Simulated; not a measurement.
All numbers below come from DFT PBE, scalar-relativistic, plane waves, PAW. All cells share a 420 eV cutoff and Γ-centred k meshes spaced about 0.3 Å⁻¹ or finer (0.25 for metals, 2π included). Collinear spin where magnetic atoms keep a moment.

Temperature and zero-point effects are left out.

Two forms of InRuF4 were relaxed alike.

1. (ferromagnetic moments up to 1.7 μB)

```yaml
crystal:
  lattice:
    - [-3.22140, 3.22140, 5.78688]
    - [3.22140, -3.22140, 5.78688]
    - [3.22140, 3.22140, -5.78688]
  atoms:
    - { symbol: In, position: [0.75000, 0.75000, 0.00000] }
    - { symbol: In, position: [0.25000, 0.25000, 0.00000] }
    - { symbol: Ru, position: [0.50000, 0.00000, 0.50000] }
    - { symbol: Ru, position: [0.00000, 0.50000, 0.50000] }
    - { symbol: F, position: [0.53264, 0.03264, 0.79904] }
    - { symbol: F, position: [0.46736, 0.96736, 0.20096] }
    - { symbol: F, position: [0.76640, 0.26640, 0.79904] }
    - { symbol: F, position: [0.23360, 0.73360, 0.20096] }
    - { symbol: F, position: [0.73360, 0.53264, 0.50000] }
    - { symbol: F, position: [0.96736, 0.76640, 0.50000] }
    - { symbol: F, position: [0.03264, 0.23360, 0.50000] }
    - { symbol: F, position: [0.26640, 0.46736, 0.50000] }
```

2. (ferromagnetic moments up to 0.6 μB)

```yaml
crystal:
  lattice:
    - [-2.70982, 2.70982, 6.71131]
    - [2.70982, -2.70982, 6.71131]
    - [2.70982, 2.70982, -6.71131]
  atoms:
    - { symbol: In, position: [0.25000, 0.75000, 0.50000] }
    - { symbol: In, position: [0.75000, 0.25000, 0.50000] }
    - { symbol: Ru, position: [0.50000, 0.50000, 0.00000] }
    - { symbol: Ru, position: [0.00000, 0.00000, 0.00000] }
    - { symbol: F, position: [0.35176, 0.35176, 0.00000] }
    - { symbol: F, position: [0.64824, 0.64824, 0.00000] }
    - { symbol: F, position: [0.66937, 0.16937, 0.83873] }
    - { symbol: F, position: [0.85176, 0.85176, 0.00000] }
    - { symbol: F, position: [0.14824, 0.14824, 0.00000] }
    - { symbol: F, position: [0.33063, 0.83063, 0.16127] }
    - { symbol: F, position: [0.16937, 0.33063, 0.50000] }
    - { symbol: F, position: [0.83063, 0.66937, 0.50000] }
```

Problem. Which would you expect to be lower, and how large is the difference?

Solution. Cell 2 is lower, by 49 meV/atom. Cell 1 has space group I4/mcm (No. 140), 20.0 Å³/atom and a gap of 0.67 eV on its mesh; cell 2 has space group I4/mcm (No. 140), 16.4 Å³/atom and no gap. Counting F atoms around In and Ru (those within 1.25 times the shortest such distance or 1.15 times the sum of covalent radii, 1.27 where that leaves under three; a plus sign parts nearer from farther groups; the shortest distance is added where it exceeds 1.18 times the sum of covalent radii), cell 1 has In 8 from 2.9 Å, Ru 4 and cell 2 has In 8+4 from 3.0 Å, Ru 6. The denser one is the lower, and pressure would at first widen the difference. Both come from trial cells of a structure search.

No dispersion correction is applied, so the spacing and binding between layers, chains or molecules are poorly described (I4/mcm at 20.0 Å³/atom, I4/mcm at 16.4 Å³/atom), and this can change margins and order among such cells. Kohn–Sham gaps at this level usually fall short of measured ones. Another magnetic order may lie lower. Cells relaxed within their symmetry can be saddle points.

Time and hardware: of two of the runs behind this (PBE cell relaxation; inputs of 12 atoms), the shorter took 16 min of wall time and the longer 22 min, on one thread of Arm Neoverse N1. Launch command: `dft run input.yaml --threads 1 --pin off --max-ram 2560MiB --backend cpu --events-out ev --progress --plain --runs-dir out`. The hosts were shared, and the program was a development build.
